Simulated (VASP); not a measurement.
# Si13Ge3 (Cm) in VASP: band structure with PBEsol

Aim: the band structure of Si13Ge3 with PBEsol.

All numbers are computed with VASP 6.6.1; they aren't measurements. Logs are shortened: lines on timing, memory, paths and dates and some standing lists are left out, and cuts for length are marked.

**1. The structure**

The structure is monoclinic, space group Cm (No. 8). Conventional cell: a = 13.407 Å, b = 7.743 Å, c = 7.741 Å, α = 90.00°, β = 125.26°, γ = 90.00°. Around Ge (site symmetry m) lie 3 Si at 2.38 to 2.39 Å and 1 Ge at 2.43 Å. Ge (site symmetry m) has 4 Si at 2.39 to 2.40 Å as nearest neighbours. Ge (site symmetry m) has 3 Si at 2.39 Å and 1 Ge at 2.43 Å as nearest neighbours. Si (site symmetry 1) has 3 Si at 2.35 to 2.36 Å and 1 Ge at 2.39 Å as nearest neighbours. Si (site symmetry 1) is surrounded by 4 Si at 2.35 to 2.37 Å. Si (site symmetry m) is surrounded by 3 Si at 2.35 to 2.36 Å and 1 Ge at 2.39 Å. Si (site symmetry m) has 4 Si at 2.36 to 2.37 Å as nearest neighbours. Si (site symmetry 1) is surrounded by 2 Si at 2.35 Å and 2 Ge at 2.38 to 2.39 Å.

The cell was built by a generator and needn't be a form met in nature.

**2. Band structure, PBEsol**

INCAR reads:

```
SYSTEM = Si13Ge3
PREC = Accurate ; ENCUT = 520
EDIFF = 1E-7 ; ISMEAR = 0
SIGMA = 0.03 ; LREAL = .FALSE.
LASPH = .TRUE. ; NELM = 80
ALGO = Normal ; ISIF = 2
LWAVE = .FALSE. ; LCHARG = .FALSE.
GGA = PS ; NBANDS = 61
ICORELEVEL = 1 ; LUSENCCL = .FALSE.
```

KPOINTS reads:

```
Automatic mesh
0
G
  6 6 6
  0 0 0
```

POSCAR reads:

```
Si13Ge3                                 
1.0
    0.0003509599      5.4746579111      5.4741604254
    5.4739659280      0.0010429430      5.4734684348
    5.4750088710      5.4750088710     -0.0000000000
  Ge              Si            
     3    13
Direct
     0.3764905134133958    0.3706037328770781    0.3764528768547630
     0.3751377925692486    0.3749508634049664    0.8749556720128960
     0.2483956716705904    0.7544536790408440    0.2485753246442828
     0.3763529744808150    0.8763069377519325    0.3763721316450235
     0.3763529744808150    0.8763069377519325    0.8709679561222219
     0.8749392386404874    0.3749210448793029    0.3751753000394080
     0.8749392386404874    0.3749210448793029    0.8749644164408017
     0.8709264422721492    0.8763375331611555    0.3763680122833512
     0.8749531758847983    0.8751612841367269    0.8749427699892409
     0.2473246245117496    0.2473657584245461    0.2525941856124920
     0.2473246245117496    0.2473657584245461    0.7527154314512122
     0.2485281721442954    0.7540196578846509    0.7487260849855233
     0.7541011095452053    0.2485169845222359    0.2486909529662830
     0.7540284851702008    0.2485273605777568    0.7487220771260212
     0.7501024810320025    0.7501207111415112    0.2498972873876107
     0.7501024810320025    0.7501207111415112    0.7498795204388755
```

KPOINTS_OPT reads:

```
explicit points
6
Reciprocal
 0.0000000000  0.0000000000  0.0000000000 1
 0.3750000000  0.3750000000  0.7500000000 1
 0.5000000000  0.5000000000  0.5000000000 1
 0.6250000000  0.2500000000  0.6250000000 1
 0.5000000000  0.2500000000  0.7500000000 1
 0.5000000000  0.0000000000  0.5000000000 1
```

Potentials or basis: VASP PAW PBE potentials, release 64 (Ge_d, Si).

Command:

```console
$ cat potpaw_PBE.64/Ge_d/POTCAR potpaw_PBE.64/Si/POTCAR > POTCAR
$ mpirun -np 1 vasp_std > vasp.out
```

OUTCAR:

```text
SYSTEM = Si13Ge3
   PREC = Accurate
   ENCUT = 520
   EDIFF = 1E-7
   ISMEAR = 0
   LREAL = .FALSE.
   LASPH = .TRUE.
   NELM = 80
   ISIF = 2
   GGA = PS

 ion  position               nearest neighbor table
   1  0.376  0.371  0.376-  10 2.38  11 2.38  13 2.39   3 2.43
   2  0.375  0.375  0.875-  10 2.39  11 2.39  14 2.39  12 2.40
   3  0.248  0.754  0.249-   8 2.39   4 2.39   5 2.39   1 2.43
   4  0.376  0.876  0.376-  10 2.35  12 2.35  15 2.36   3 2.39
   5  0.376  0.876  0.871-  11 2.35  12 2.35  16 2.36   3 2.39
   6  0.875  0.375  0.375-  10 2.35  14 2.36  13 2.36  15 2.37
[... 8 lines left out ...]
  15  0.750  0.750  0.250-   8 2.36   4 2.36   9 2.37   6 2.37
  16  0.750  0.750  0.750-   8 2.36   5 2.36   9 2.37   7 2.37

  LATTYP: Found a base centered monoclinic cell.
 ALAT       =    13.4067594454
 B/A-ratio  =     0.5775319406
 C/A-ratio  =     0.5773849069
 COS(beta)  =    -0.5772389156

  Lattice vectors:

 A1 = (  -0.0010429430,  -5.4739659280,   5.4734684348)
 A2 = (   5.4739659280,   0.0010429430,   5.4734684348)
 A3 = (  -5.4736149681,   5.4736149681,   0.0006919906)

Analysis of symmetry for initial positions (statically):
=====================================================================
 Subroutine PRICEL returns:
 Original cell was already a primitive cell.

 Routine SETGRP: Setting up the symmetry group for a
 base centered monoclinic supercell.

 Subroutine GETGRP returns: Found  2 space group operations
 (whereof  1 operations were pure point group operations)
 out of a pool of  4 trial point group operations.

The static configuration has the point symmetry C_1 .
 The point group associated with its full space group is C_1h.

Analysis of symmetry for dynamics (positions and initial velocities):
=====================================================================
 Subroutine PRICEL returns:
 Original cell was already a primitive cell.

 Routine SETGRP: Setting up the symmetry group for a
 base centered monoclinic supercell.

 Subroutine GETGRP returns: Found  2 space group operations
 (whereof  1 operations were pure point group operations)
 out of a pool of  4 trial point group operations.

The dynamic configuration has the point symmetry C_1 .
 The point group associated with its full space group is C_1h.

 Subroutine INISYM returns: Found  2 space group operations
 (whereof  1 operations are pure point group operations),
 and found     1 'primitive' translations

----------------------------------------------------------------------------------------

                                     Primitive cell

  volume of cell :     328.0795

  direct lattice vectors                    reciprocal lattice vectors
     0.000350960  5.474657911  5.474160425    -0.091341536  0.091341536  0.091332434
     5.473965928  0.001042943  5.473468435     0.091353084 -0.091353084  0.091355529
     5.475008871  5.475008871 -0.000000000     0.091318279  0.091329827 -0.091343981

  length of vectors
     7.741983708  7.741005153  7.742831799     0.158202926  0.158229595  0.158189406

  position of ions in fractional coordinates (direct lattice)
     0.376490513  0.370603733  0.376452877
     0.375137793  0.374950863  0.874955672
     0.248395672  0.754453679  0.248575325
     0.376352974  0.876306938  0.376372132
     0.376352974  0.876306938  0.870967956
     0.874939239  0.374921045  0.375175300
[... 8 lines left out ...]
     0.750102481  0.750120711  0.249897287
     0.750102481  0.750120711  0.749879520

  ion indices of the primitive-cell ions
   primitive index   ion index
                 1           1
                 2           2
                 3           3
                 4           4
                 5           5
                 6           6
[... 8 lines left out ...]
                15          15
                16          16

----------------------------------------------------------------------------------------

 KPOINTS: Automatic mesh

Automatic generation of k-mesh.
 Grid dimensions read from file:
 generate k-points for:    6    6    6

 Generating k-lattice:

  Cartesian coordinates                     Fractional coordinates (reciprocal lattice)
    -0.015223589  0.015223589  0.015222072     0.166666667  0.000000000  0.000000000
     0.015225514 -0.015225514  0.015225922     0.000000000  0.166666667  0.000000000
     0.015219713  0.015221638 -0.015223997    -0.000000000 -0.000000000  0.166666667

  Length of vectors
     0.026367154  0.026371599  0.026364901

  Shift w.r.t. Gamma in fractional coordinates (k-lattice)
     0.000000000  0.000000000  0.000000000

 Subroutine IBZKPT returns following result:
 ===========================================

 Found     68 irreducible k-points:

 Following reciprocal coordinates:
            Coordinates               Weight
  0.000000  0.000000  0.000000      1.000000
  0.166667  0.000000  0.000000      2.000000
  0.333333  0.000000  0.000000      2.000000
  0.500000  0.000000  0.000000      1.000000
  0.000000  0.166667  0.000000      2.000000
  0.166667  0.166667  0.000000      2.000000
[... 16 lines left out ...]
  0.333333  0.000000  0.166667      4.000000
  0.500000  0.000000  0.166667      4.000000
 [... further k-points ...]
   k-points           NKPTS =     68   k-points in BZ     NKDIM =     68   number of bands    NBANDS=     61
   number of dos      NEDOS =    301   number of ions     NIONS =     16
   total plane-waves  NPLWV = 216000
   dimension x,y,z NGX =    60 NGY =   60 NGZ =   60
   dimension x,y,z NGXF=   120 NGYF=  120 NGZF=  120
   ions per type =               3  13
   NGX,Y,Z   is equivalent  to a cutoff of  12.88, 12.89, 12.88 a.u.
   NGXF,Y,Z  is equivalent  to a cutoff of  25.77, 25.77, 25.77 a.u.
 SYSTEM =  Si13Ge3
   PREC   = accura    normal or accurate (medium, high low for compatibility)
   ISTART =      0    job   : 0-new  1-cont  2-samecut
   ICHARG =      2    charge: 1-file 2-atom 10-const
   ISPIN  =      1    spin polarized calculation?
   LNONCOLLINEAR =      F non collinear calculations
   LSORBIT =      F    spin-orbit coupling
   LASPH  =      T    aspherical Exc in radial PAW
   ENCUT  =  520.0 eV  38.22 Ry    6.18 a.u.  14.39 14.39 14.40*2*pi/ulx,y,z
   NELM   =     80;   NELMIN=  2; NELMDL= -5     # of ELM steps
   EDIFF  = 0.1E-06   stopping-criterion for ELM
   LREAL  =      F    real-space projection
   EDIFFG = 0.1E-05   stopping-criterion for IOM
   NSW    =      0    number of steps for IOM
   IBRION =     -1    ionic relax: 0-MD 1-quasi-New 2-CG
   NFREE  =      0    steps in history (QN), initial steepest desc. (CG)
   ISIF   =      2    stress and relaxation
   ISYM   =      2    0-nonsym 1-usesym 2-fastsym
   POTIM  = 0.5000    time-step for ionic-motion
   TEBEG  =    0.0;   TEEND  =   0.0 temperature during run
   PSTRESS=    0.0 pullay stress
   NELECT =      94.0000    total number of electrons
   NUPDOWN=      -1.0000    fix difference up-down
   EMIN   =  10.00;   EMAX   =-10.00  energy-range for DOS
   EFERMI =   0.00;   METHOD = LEGACY
   ISMEAR =     0;   SIGMA  =   0.03  broadening in eV -4-tet -1-fermi 0-gaus
   EFERMI_NEDOS =   21; number of points for ismear=-14 and -15
   IALGO  =     38    algorithm
   IMIX   =      4    mixing-type and parameters
     AMIX     =   0.40;   BMIX     =  1.00
     AMIX_MAG =   1.60;   BMIX_MAG =  1.00
  volume/ion in A,a.u.               =      20.50       138.37
  Fermi-wavevector in a.u.,A,eV,Ry     =   1.079256  2.039498 15.847973  1.164793
  Thomas-Fermi vector in A             =   2.215216
   LORBIT       =      0    0 simple, 1 ext, 2 COOP (PROOUT), +10 PAW based schemes
   GGA     = PS    functional components
   LHFCALC =     F    Hartree Fock is set to
   AEXX    =    0.0000 exact exchange contribution
   IVDW    =     0    specifies the selected vdW correction
   LEPSILON=     F    determine dielectric tensor
   LRPA    =     F    only Hartree local field effects (RPA)
 non-spin polarized calculation
 Gauss-broadening in eV      SIGMA  =   0.03
  energy-cutoff  :      520.00
  volume of cell :      328.08
 maximum number of plane-waves:      8904
 NGX is ok and might be reduce to    60
   NGX = 29   NGY = 29   NGZ = 29

 number of electron      93.9999990 magnetization

 Free energy of the ion-electron system (eV)
  ---------------------------------------------------
  ext. energy  EPLUGINS =         0.00000000
  ---------------------------------------------------
  free energy    TOTEN  =       -89.41374122 eV

  energy without entropy =      -89.41374122  energy(sigma->0) =      -89.41374122

 the core state eigenenergies are
   1-  1s -10948.9978  2s  -1360.8462  2p  -1187.7059  3s   -157.6948  3p   -104.8218

   2-  1s -10949.0216  2s  -1360.8687  2p  -1187.7286  3s   -157.7130  3p   -104.8398

   3-  1s -10949.0232  2s  -1360.8686  2p  -1187.7287  3s   -157.7163  3p   -104.8433

   4-  1s  -1774.2952  2s   -128.2863  2p    -84.3114
   5-  1s  -1774.2952  2s   -128.2863  2p    -84.3114
   6-  1s  -1774.3047  2s   -128.2934  2p    -84.3185
   7-  1s  -1774.3047  2s   -128.2934  2p    -84.3185
   8-  1s  -1774.3290  2s   -128.3131  2p    -84.3387
   9-  1s  -1774.3380  2s   -128.3199  2p    -84.3455
  10-  1s  -1774.3311  2s   -128.3146  2p    -84.3403
  11-  1s  -1774.3311  2s   -128.3146  2p    -84.3403
  12-  1s  -1774.3377  2s   -128.3194  2p    -84.3451
  13-  1s  -1774.3400  2s   -128.3212  2p    -84.3470
  14-  1s  -1774.3709  2s   -128.3458  2p    -84.3720
  15-  1s  -1774.3473  2s   -128.3265  2p    -84.3523
  16-  1s  -1774.3472  2s   -128.3265  2p    -84.3523

 E-fermi :   5.7917     XC(G=0):  -9.6774

 val. band max:        5.6105136665   @ k =   0.0000   0.0000   0.0000
 cond. band min:       5.9869325213   @ k =   0.0000   0.0000   0.0000
 fundamental gap:      0.3764188548
 Fermi energy:         5.7917377840

 k-point     1 :       0.0000    0.0000    0.0000
  band No.  band energies     occupation
      1     -18.6795      2.00000
      2     -18.5878      2.00000
      3     -18.5874      2.00000
      4     -18.5569      2.00000
      5     -18.5562      2.00000
      6     -18.5561      2.00000
[... 51 lines left out ...]
     58       8.0898      0.00000
     59       8.0968      0.00000

 k-point     2 :       0.1667    0.0000    0.0000
  band No.  band energies     occupation
      1     -18.6795      2.00000
      2     -18.5878      2.00000
      3     -18.5874      2.00000
      4     -18.5569      2.00000
      5     -18.5562      2.00000
      6     -18.5561      2.00000
[... 51 lines left out ...]
     58       8.0247      0.00000
     59       8.3022      0.00000

 k-point     3 :       0.3333    0.0000    0.0000
  band No.  band energies     occupation
      1     -18.6795      2.00000
      2     -18.5878      2.00000
      3     -18.5874      2.00000
      4     -18.5569      2.00000
      5     -18.5562      2.00000
      6     -18.5561      2.00000
[... 1238 lines left out ...]
      5     -18.5562      2.00000
      6     -18.5561      2.00000
[... 51 lines left out ...]
     58       8.1921      0.00000
     59       8.6210      0.00000

 k-point    24 :       0.5000    0.0000    0.1667
  band No.  band energies     occupation
      1     -18.6795      2.00000
      2     -18.5879      2.00000
      3     -18.5874      2.00000
      4     -18.5567      2.00000
      5     -18.5562      2.00000
      6     -18.5561      2.00000
[... 51 lines left out ...]
     58       8.9937      0.00000
     59       9.3328      0.00000

 [... further k-points ...]

 [bands above 59 left out]

------------------------ aborting loop because EDIFF is reached ----------------------------------------

  FORCE on cell =-STRESS in cart. coord.  units (eV):
  Direction    XX          YY          ZZ          XY          YZ          ZX
  --------------------------------------------------------------------------------------
  -------------------------------------------------------------------------------------
  Total       -0.0307213     -0.0307213     -0.0314202     -0.0008383     -0.0060873      0.0060873
  in kB       -0.1500273     -0.1500273     -0.1534407     -0.0040938     -0.0297274      0.0297273
  external PRESSURE =      -0.1511651 kB  Pullay stress =       0.0000000 kB

 VOLUME and BASIS-vectors are now :
 -----------------------------------------------------------------------------
  energy-cutoff  :      520.00
  volume of cell :      328.08
      direct lattice vectors                 reciprocal lattice vectors
     0.000350960  5.474657911  5.474160425    -0.091341536  0.091341536  0.091332434
     5.473965928  0.001042943  5.473468435     0.091353084 -0.091353084  0.091355529
     5.475008871  5.475008871 -0.000000000     0.091318279  0.091329827 -0.091343981

 POSITION                                       TOTAL-FORCE (eV/Angst)
 -----------------------------------------------------------------------------------
      4.08989      4.12263      4.08946        -0.001537      0.001537     -0.000665
      6.84299      6.84453      4.10585        -0.001194      0.001194      0.000558
      5.49089      2.72162      5.48924         0.001597     -0.001597      0.000955
      6.85765      4.12196      6.85665        -0.001043      0.001702     -0.000293
      9.56556      6.82988      6.85665        -0.001702      0.001043     -0.000293
      4.10670      6.84447      6.84168         0.000473      0.000575     -0.000952
[... 8 lines left out ...]
      5.47459      5.47553      8.21194        -0.000053     -0.000900      0.001386
      8.21200      8.21293      8.21194         0.000900      0.000053      0.001386
 -----------------------------------------------------------------------------------
    total drift:                               -0.000088      0.000088      0.000010

  FREE ENERGIE OF THE ION-ELECTRON SYSTEM (eV)
  ---------------------------------------------------
  free  energy   TOTEN  =       -89.4137412166 eV

  energy  without entropy=      -89.4137412166  energy(sigma->0) =      -89.41374122
```

Run time: 18 min. Hardware: 1 × NVIDIA H100 80GB with 1 thread of AMD EPYC 7R13 (Zen 3), shared host; peak memory 2.7 GiB.

What came out:

- Free energy: -89.4137 eV
- Pressure: 0.0 GPa
- Band gap on the k mesh: 0.38 eV, direct
- Band gap along the path: 0.38 eV, direct

Forces on the atoms (eV/Å):
```
Ge  -0.002  0.002 -0.001
Ge  -0.001  0.001  0.001
Ge   0.002 -0.002  0.001
Si  -0.001  0.002  0.000
Si  -0.002  0.001  0.000
Si   0.000  0.001 -0.001
Si  -0.001  0.000 -0.001
Si  -0.001  0.001 -0.001
Si   0.000  0.000 -0.001
Si   0.001 -0.002  0.000
Si   0.002 -0.001  0.000
Si   0.001 -0.001  0.000
Si   0.000  0.000  0.001
Si   0.000  0.000  0.000
Si   0.000 -0.001  0.001
Si   0.001  0.000  0.001
```

Levels at points of the mesh, in eV from the valence-band top:
| k point | band 45 | band 46 | band 47 | band 48 | band 49 | band 50 |
| --- | --- | --- | --- | --- | --- | --- |
| (0.00, 0.00, 0.00) | -0.02 | 0.00 | 0.00 | 0.38 | 0.44 | 0.55 |
| (0.50, 0.00, 0.00) | -0.92 | -0.69 | -0.68 | 1.24 | 1.26 | 1.27 |
| (0.00, 0.50, 0.00) | -0.84 | -0.77 | -0.75 | 1.21 | 1.30 | 1.40 |
| (0.50, 0.50, 0.00) | -1.41 | -1.33 | -1.28 | 0.90 | 1.07 | 2.17 |
| (0.00, 0.00, 0.50) | -0.84 | -0.76 | -0.74 | 1.22 | 1.30 | 1.40 |
| (0.50, 0.00, 0.50) | -1.40 | -1.34 | -1.31 | 0.95 | 1.03 | 2.20 |

Core levels (eV, on the scale of the bands):
| atom | levels |
| --- | --- |
| 1 Ge | 1s -10949.0, 2s -1360.8, 2p -1187.7, 3s -157.7, 3p -104.8 |
| 2 Ge | 1s -10949.0, 2s -1360.9, 2p -1187.7, 3s -157.7, 3p -104.8 |
| 3 Ge | 1s -10949.0, 2s -1360.9, 2p -1187.7, 3s -157.7, 3p -104.8 |
| 4 Si | 1s -1774.3, 2s -128.3, 2p -84.3 |
| 5 Si | 1s -1774.3, 2s -128.3, 2p -84.3 |
| 6 Si | 1s -1774.3, 2s -128.3, 2p -84.3 |

Caveat: the PAW data sets were made with another functional, which shifts forces and pressure a little. As with any semilocal functional, this PBEsol gap is likely too small.
